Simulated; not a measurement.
BaHI, settings compared

The input file (plane waves):

```yaml
crystal:
  lattice:
    - [4.76367439, -0.0387828, -0.01238639]
    - [-0.0387828, 4.7963392, -0.00689793]
    - [-0.02036109, -0.0113395, 7.77590416]
  atoms:
    - { symbol: I, position: [0.200676, 0.236233, 0.661915] }
    - { symbol: I, position: [0.713472, 0.797607, 0.342136] }
    - { symbol: Ba, position: [0.22247, 0.281784, 0.194453] }
    - { symbol: Ba, position: [0.679264, 0.760811, 0.82817] }
    - { symbol: H, position: [0.789588, 0.286636, 0.949621] }
    - { symbol: H, position: [0.213713, 0.725382, 0.970007] }
kpoints:
  mp_grid: { grid: [4, 4, 3], shift: [0.5, 0.0, 0.0] }
magnetization:
  spin_polarized: false
scf:
  occupations: { method: cold, width: 0.0799 }
hamiltonian:
  pseudopotentials: { kind: paw }
  xc: lda
basis:
  ecutwfc: 420
output:
  forces: true
  stress: true
  eigenvalues: true
```

Run with:

```bash
dft run input.yaml --threads 1 --pin off --max-ram 2560MiB --backend cpu --events-out ev --progress --plain --runs-dir out
```

Origin of the cell: a known structure type with other elements, at an estimated volume, so it need not be a known compound.

Output of this run (shortened):

```
SCF iter   1: F=—  HF=-26309.239571 eV  Δρ=6.99e-3  dr2=7.65e-2
SCF iter   2: F=—  HF=-26309.219935 eV  S|Δr|=    0.00e0  Δρ=2.90e-3  dr2=1.31e-2  defer=33
SCF iter   3: F=—  HF=-26309.216924 eV  S|Δr|=    0.00e0  Δρ=5.17e-4  dr2=3.75e-4  defer=10
SCF iter   4: F=—  HF=-26309.216908 eV  S|Δr|=    0.00e0  Δρ=1.53e-4  dr2=4.51e-5  defer=10
SCF iter   5: F=—  HF=-26309.216911 eV  S|Δr|=    0.00e0  Δρ=2.65e-5  dr2=1.66e-6  defer=10
SCF iter   6: F=-26309.216911 eV  HF=-26309.216911 eV  S|Δr|=    0.00e0  Δρ=7.05e-6  dr2=9.29e-8
SCF 1 converged in 6 iterations: F = -26309.216911 eV  dr2 = 9.29e-8
SCF converged after 6 iterations
Stability not checked: this state was not tested for a lower state beside it, because cold or Methfessel-Paxton smearing, or corrected tetrahedra, fill the levels in a way that the test cannot read (fill_not_monotonic; […]
Free energy (F): -26309.216911 eV
Harris-Foulkes:  -26309.216911 eV  (|F-HF|=2.61e-9)
Internal energy: -26309.216911 eV  (E = F + TS)
E sigma→0 (E₀):  -26309.216911 eV
Fermi energy:    7.210542 eV
--- Per-component energies (eV) ---
  E_band       = -877.554362
  E_kinetic    = 741.080164
  E_local      = -4893.026265  (includes V_loc(G=0)·N_el)
  E_nonlocal   = -48.619064
  E_hartree    = 2397.201098
  E_xc         = -606.130224
  E_vxc        = -552.216240  (∫ρ·V_xc dr)
  E_paw        = -19436.796844  (= ΣΔE_a)
  E_vpaw       = -919.185936  (= ΣTr[D̂ρ^β])
  E_aug_tail   = -0.001992  (compensation charges beyond the density's cutoff)
  E_ewald      = -4465.051245
  E_core_change = 2.127461  (= ΣΔE_core)
  E_smearing   = 0.000000  (= −TS)
  Σ components = -26309.216911   (vs F -26309.216911, Δ=0.00e0)
--- Forces (eV/Å), atoms counted from 1 ---
  atom   1  I      0.090553     0.226029    -0.257629
  atom   2  I      0.023817    -0.231782    -0.231395
  atom   3  Ba    -0.195727     0.052005    -0.523212
  atom   4  Ba     0.633078     0.067658    -0.348137
  atom   5  H     -0.345626    -0.235495     0.782280
  atom   6  H     -0.206101     0.121581     0.578138
  max |Σ_I F_I| component: 4.55e-5 eV/Å
--- Stress (GPa, compression-positive) ---
       -2.220031       0.133130      -0.835087
        0.133130      -2.711996      -0.045481
       -0.835087      -0.045481      -2.590774
  P = ⅓ Tr σ = -2.5076 GPa (-25.076 kbar)
```

The same input was run again with these changes:

1. `scf.eigensolver.kind` default → davidson; `basis.xc_grid` default → 3; `kpoints.mp_grid.grid` [4, 4, 3] → [3, 3, 2]
2. `accuracy` default → high
3. `basis.xc_grid` default → 3; `accuracy` default → low
4. `magnetization` { spin_polarized: false } → { spin_polarized: true } (starts: ferro); `hamiltonian.xc` lda → revpbe; typed moments: I1 2, I2 1, Ba3 3, Ba4 2, H5 1, H6 3

```json
{"run": "base", "end": "converged", "SCF iterations": "6", "P (GPa)": "-2.51", "max force component (eV/Å)": "0.782", "moment (μB)": "–", "ΔE(σ→0) (meV/atom)": "0"}
{"run": "1", "end": "converged", "SCF iterations": "7", "P (GPa)": "-2.48", "max force component (eV/Å)": "0.787", "moment (μB)": "–", "ΔE(σ→0) (meV/atom)": "1.04"}
{"run": "2", "end": "converged", "SCF iterations": "9", "P (GPa)": "-2.51", "max force component (eV/Å)": "0.782", "moment (μB)": "–", "ΔE(σ→0) (meV/atom)": "0.00"}
{"run": "3", "end": "converged", "SCF iterations": "6", "P (GPa)": "-2.51", "max force component (eV/Å)": "0.782", "moment (μB)": "–", "ΔE(σ→0) (meV/atom)": "0.00"}
{"run": "4", "end": "converged", "SCF iterations": "14", "P (GPa)": "1.46", "max force component (eV/Å)": "0.839", "moment (μB)": "0.00", "ΔE(σ→0) (meV/atom)": "–"}
```

Energies are compared only where functional, datasets, charge and starting cell are the same.

Caveats of the base run: no spin-orbit coupling, though heavy elements are present.

Run 4: a starting moment was lost; forces of this functional can be a tenth off on datasets made under PBE.

Time of the base run: 14 s of wall time on 1 CPU thread(s) of a shared host, from the program's own first density.
